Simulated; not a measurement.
# Zincblende alloy of GaAs and InP (16 of 32 As sites, 16 of 32 Ga sites exchanged), 64 atoms

PAW, plane waves. PBEsol relaxation of volume and atoms (shape held) at the single k point (½, ½, ½); single points on the relaxed atoms at the Γ point alone, onto which points of the small cell's zone fold. Arrangement: quasirandom. No spin–orbit coupling unless named.

Relaxed structure:

```yaml
crystal:
  lattice:
    - [11.54547, 0.00000, 0.00000]
    - [0.00000, 11.54547, 0.00000]
    - [0.00000, 0.00000, 11.54547]
  atoms:
    - { symbol: In, position: [0.99898, 0.00252, 0.99991] }
    - { symbol: In, position: [0.00160, 0.99820, 0.49768] }
    - { symbol: In, position: [0.99618, 0.49542, 0.49884] }
    - { symbol: In, position: [0.50322, 0.00437, 0.00206] }
    - { symbol: In, position: [0.49667, 0.00714, 0.50228] }
    - { symbol: In, position: [0.50282, 0.49746, 0.49885] }
    - { symbol: In, position: [0.24590, 0.74457, 0.00457] }
    - { symbol: In, position: [0.25247, 0.75325, 0.49711] }
    - { symbol: In, position: [0.74845, 0.74886, 0.00407] }
    - { symbol: In, position: [0.75162, 0.74610, 0.49848] }
    - { symbol: In, position: [0.25253, 0.00032, 0.75087] }
    - { symbol: In, position: [0.74868, 0.00127, 0.24530] }
    - { symbol: In, position: [0.74804, 0.00746, 0.74916] }
    - { symbol: In, position: [0.74814, 0.49555, 0.75042] }
    - { symbol: In, position: [0.00149, 0.25297, 0.24915] }
    - { symbol: In, position: [0.00169, 0.75203, 0.75193] }
    - { symbol: Ga, position: [0.00661, 0.49610, 0.00340] }
    - { symbol: Ga, position: [0.49836, 0.49571, 0.00214] }
    - { symbol: Ga, position: [0.24939, 0.25758, 0.99715] }
    - { symbol: Ga, position: [0.25582, 0.24918, 0.49709] }
    - { symbol: Ga, position: [0.74828, 0.25116, 0.00066] }
    - { symbol: Ga, position: [0.74452, 0.25480, 0.50470] }
    - { symbol: Ga, position: [0.25263, 0.00242, 0.25600] }
    - { symbol: Ga, position: [0.24821, 0.50133, 0.24329] }
    - { symbol: Ga, position: [0.24880, 0.49040, 0.75717] }
    - { symbol: Ga, position: [0.74903, 0.49754, 0.25241] }
    - { symbol: Ga, position: [0.99669, 0.25683, 0.75536] }
    - { symbol: Ga, position: [0.00102, 0.74492, 0.24748] }
    - { symbol: Ga, position: [0.50286, 0.25159, 0.25138] }
    - { symbol: Ga, position: [0.50102, 0.25132, 0.74908] }
    - { symbol: Ga, position: [0.49708, 0.74576, 0.24821] }
    - { symbol: Ga, position: [0.50230, 0.74903, 0.74940] }
    - { symbol: As, position: [0.13994, 0.12574, 0.12386] }
    - { symbol: As, position: [0.12476, 0.13831, 0.62525] }
    - { symbol: As, position: [0.13224, 0.61662, 0.63143] }
    - { symbol: As, position: [0.61735, 0.61626, 0.13206] }
    - { symbol: As, position: [0.37383, 0.37575, 0.12529] }
    - { symbol: As, position: [0.37095, 0.36797, 0.63045] }
    - { symbol: As, position: [0.37515, 0.87610, 0.13719] }
    - { symbol: As, position: [0.86904, 0.38138, 0.11825] }
    - { symbol: As, position: [0.37602, 0.13902, 0.87528] }
    - { symbol: As, position: [0.37387, 0.62206, 0.36166] }
    - { symbol: As, position: [0.38077, 0.61702, 0.87111] }
    - { symbol: As, position: [0.86548, 0.13277, 0.38309] }
    - { symbol: As, position: [0.88327, 0.61644, 0.88298] }
    - { symbol: As, position: [0.14056, 0.37688, 0.37472] }
    - { symbol: As, position: [0.61783, 0.36783, 0.88163] }
    - { symbol: As, position: [0.61614, 0.86958, 0.36905] }
    - { symbol: P, position: [0.11754, 0.61550, 0.13124] }
    - { symbol: P, position: [0.62715, 0.13881, 0.12480] }
    - { symbol: P, position: [0.62229, 0.14099, 0.62503] }
    - { symbol: P, position: [0.62096, 0.62936, 0.63077] }
    - { symbol: P, position: [0.38292, 0.87014, 0.63172] }
    - { symbol: P, position: [0.87201, 0.36370, 0.62540] }
    - { symbol: P, position: [0.88250, 0.86930, 0.13091] }
    - { symbol: P, position: [0.87442, 0.87569, 0.62541] }
    - { symbol: P, position: [0.37131, 0.13206, 0.37029] }
    - { symbol: P, position: [0.87345, 0.13898, 0.87800] }
    - { symbol: P, position: [0.87533, 0.62237, 0.36303] }
    - { symbol: P, position: [0.12297, 0.37522, 0.87898] }
    - { symbol: P, position: [0.12430, 0.87456, 0.36162] }
    - { symbol: P, position: [0.12608, 0.87652, 0.87706] }
    - { symbol: P, position: [0.63270, 0.36950, 0.37196] }
    - { symbol: P, position: [0.62032, 0.87083, 0.86970] }
```

What are the mean bond lengths by pair (pairs within 1.2 times the sum of covalent radii, less contacts 15 % beyond the pair's median; cation–cation pairs of compounds aside; long ionic contacts are cut short by that bound)?

As–Ga 2.456 ± 0.026 Å (standard deviation, 35 bonds); As–In 2.599 ± 0.015 Å (standard deviation, 29 bonds); Ga–P 2.412 ± 0.025 Å (standard deviation, 29 bonds); In–P 2.544 ± 0.018 Å (standard deviation, 35 bonds).

What gap lies between the top filled and the lowest empty level in the single points?

HSE06 1.21 eV (46 s on NVIDIA GB300).
